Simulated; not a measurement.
**Structures of LiO$_{3}$: which is lowest?**

Plane-wave DFT with scalar-relativistic PAW potentials, cutoff 420 eV, Γ-centred meshes chosen by cell and gap, Gaussian smearing with energies taken to zero width. Every cell was relaxed (cell and atoms) in a run of its own, within the symmetry of its start. Functional: PBE.

Relaxed structures (starts from databases or built by putting these elements on another compound's sites):
A. Pm-3n, 8 atoms in the computed cell, a = 4.061 Å; sites (symmetry × multiplicity) Li m-3. × 2, O -4m.2 × 6; start: built
B. Pm-3m, 4 atoms in the computed cell, a = 3.410 Å; sites (symmetry × multiplicity) Li m-3m × 1, O 4/mm.m × 3; start: built
C. Fm-3m, 4 atoms in the computed cell, a = 5.437 Å; sites (symmetry × multiplicity) Li m-3m × 4, O -43m × 8 + m-3m × 4; start: built

Task: Rank them by energy. Could pressure change the order?

Result:
| structure | group | E − E(lowest) (meV/atom) | V (Å³/atom) | gap on mesh (eV) |
| --- | --- | --- | --- | --- |
| A | Pm-3n | 0.0 | 8.37 | 0.00 |
| B | Pm-3m | 92 | 9.91 | 0.00 |
| C | Fm-3m | 103 | 10.05 | 0.00 |

A is lowest, 92 meV/atom under B. The lowest is also the densest of these, so pressure wouldn't bring one of the others in at first order. Other structures may lie lower than all of these, and vibrations aren't counted.

Magnetic cells started from one order each; another order can shift an energy by tens of meV per atom.

Timing: 3 timed runs behind this (PBE cell relaxation; inputs of 4 to 8 atoms) took 32 to 85 s of wall time each, on one thread of Arm Neoverse V1. Launch command: `dft run input.yaml --threads 1 --pin off --max-ram 2560MiB --backend cpu --events-out ev --progress --plain --runs-dir out`. The hosts were shared, so the times are rough. The program was a development build.
